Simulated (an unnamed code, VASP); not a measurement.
**One calculation of BeTe, two programs**

Contents of INCAR:

```
SYSTEM = BeTe
PREC = Accurate ; ENCUT = 520
EDIFF = 1E-7 ; ISMEAR = -1
SIGMA = 0.05 ; LREAL = .False.
LASPH = .True. ; NELM = 60
ALGO = Normal ; ISIF = 2
LWAVE = .False. ; LCHARG = .False.
GGA = PE ; NBANDS = 11
```

File KPOINTS:

```
regular mesh
0
Gamma
  9 9 9
  0 0 0
```

POSCAR

```
BeTe
1.0
    0.0000000000      2.6803100000      2.6803100000
    2.6803100000      0.0000000000      2.6803100000
    2.6803100000      2.6803100000      0.0000000000
Be Te
1 1
Direct
    0.4947420000      0.4930150000      0.4921820000
    0.0046630000      0.0039400000      0.0019800000
```

File input.yaml:

```yaml
crystal:
  lattice:
    - [0.0, 2.68031, 2.68031]
    - [2.68031, 0.0, 2.68031]
    - [2.68031, 2.68031, 0.0]
  atoms:
    - { symbol: Be, position: [0.494742, 0.493015, 0.492182] }
    - { symbol: Te, position: [0.004663, 0.00394, 0.00198] }
hamiltonian:
  xc: pbe
  pseudopotentials: { kind: paw }
kpoints:
  mp_grid: { grid: [9, 9, 9] }
scf:
  occupations: { method: fermi_dirac, width: 0.05 }
output:
  forces: true
  stress: true
  eigenvalues: true
  write_density: true
  write_potential: true
  elf: true
  volumetric_format: npy
```

Change from the starting cell: atoms moved at random, drawn with an rms of 0.05 Å.

Alike in both runs: task single point; functional PBE; k mesh 9 × 9 × 9; occupations fermi-dirac, width 0.05 eV; no spin polarisation.

|  | VASP | unnamed code |
| --- | --- | --- |
| version | VASP 6.6.1 | unnamed code |
| potentials or method | VASP PAW PBE potentials, release 64 (Be, Te) | unnamed-code PAW |
| plane-wave cutoff (eV) | 520 | 420 |
| valence electrons in the cell | 8 | 18 |

|  | VASP | unnamed code | unnamed code less VASP |
| --- | --- | --- | --- |
| gap on the k mesh at the Fermi level (eV) | none | none | - |
| pressure (GPa) | 0.2 | 0.1 | -0.07 |
| rms of the force components (eV/Å) | 0.028 | 0.031 | +0.0027 |

Atom by atom the forces differ by 0.003 eV/Å (rms over components). A gap of «none» marks a metal or a gap that the smearing closes. The two sets of potentials don't hold the same shells in valence.

The runs have no spin-orbit coupling, so splittings on Te are missing.

Run times:

|  | VASP | unnamed code |
| --- | --- | --- |
| wall time | not given | 13 s |
| run on | 1 core | 1 thread |
| processor | Intel Xeon Platinum 8175M (Skylake/Cascade Lake) | Intel Xeon at 2.3 GHz |
| launch command | `mpirun -np 1 vasp_std > vasp.out` | `dft run input.yaml --threads 1 --pin off --max-ram 3584MiB --backend cpu --events-out ev --progress --plain --runs-dir out` |

Each time is that of a single run on a shared host, so it is rough. A time includes anything else that the run computed. The unnamed code was a development build.
